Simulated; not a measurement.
Theory: DFT PBE, scalar-relativistic, plane waves, PAW. Settings: cutoff 420 eV, Γ-centred meshes spaced at most about 0.3 Å⁻¹, and about 0.25 Å⁻¹ or finer for metals (2π included), Gaussian smearing. No spin polarisation.

These are static total energies at zero pressure.

Task: Which of these relaxed structures of GeBi₅O is the lowest in energy?
A.

```xyz
7
Lattice="3.4294 0.0000 0.0000 -1.7147 2.9700 0.0000 0.0000 0.0000 19.0229" Properties=species:S:1:pos:R:3 pbc="T T T"
Ge    0.0000    0.0000    1.6158
Bi    1.7147    0.9900   16.7425
Bi    0.0000    1.9800   13.8776
Bi    0.0000    0.0000   10.7767
Bi    0.0000    1.9800    4.8200
Bi    1.7147    0.9900    7.7345
O     0.0000    1.9800    0.8358
```

B.

```xyz
14
Lattice="3.8191 0.0000 0.0000 0.0000 3.8191 0.0000 0.0000 0.0000 26.7396" Properties=species:S:1:pos:R:3 pbc="T T T"
Ge    1.9096    0.0000    0.9738
Ge    0.0000    1.9096   25.7658
Bi    1.9096    0.0000   22.8419
Bi    0.0000    1.9096    3.8977
Bi    1.9096    0.0000    5.6993
Bi    0.0000    1.9096    8.1651
Bi    1.9096    0.0000   10.1271
Bi    0.0000    1.9096   12.3229
Bi    0.0000    1.9096   21.0403
Bi    1.9096    0.0000   18.5744
Bi    0.0000    1.9096   16.6124
Bi    1.9096    0.0000   14.4167
O     0.0000    0.0000    0.0000
O     1.9096    1.9096    0.0000
```

C.

```xyz
14
Lattice="4.1314 0.0000 0.0000 0.0000 4.1314 0.0000 0.0000 0.0000 22.1801" Properties=species:S:1:pos:R:3 pbc="T T T"
Ge    2.0657    0.0000   12.1601
Ge    0.0000    2.0657   10.0200
Bi    2.0657    0.0000    1.2022
Bi    0.0000    2.0657   20.9779
Bi    0.0000    2.0657   17.0751
Bi    2.0657    0.0000   15.3703
Bi    0.0000    2.0657   12.9816
Bi    2.0657    0.0000    9.1985
Bi    2.0657    0.0000    5.1050
Bi    0.0000    2.0657    6.8098
Bi    0.0000    2.0657    3.3883
Bi    2.0657    0.0000   18.7918
O     0.0000    0.0000    0.0000
O     2.0657    2.0657    0.0000
```

Result: B. The next of these, C, lies 43 meV/atom higher. Forms: B P4/nmm; C P4/nmm; A P3m1. Counting Bi or Ge atoms around O (for each partner element, those within 1.25 times its shortest distance or 1.15 times the sum of covalent radii, where it is the nearest in units of that sum or under 1.3): B has O 4; C has O 4; A has O 3. All come from invented guesses.

These runs have no spin–orbit coupling, which can matter for Bi. Cells relaxed within their symmetry can be saddle points. Some structure types and database cells were kept out of the candidates from the start, so a known form may be missing.
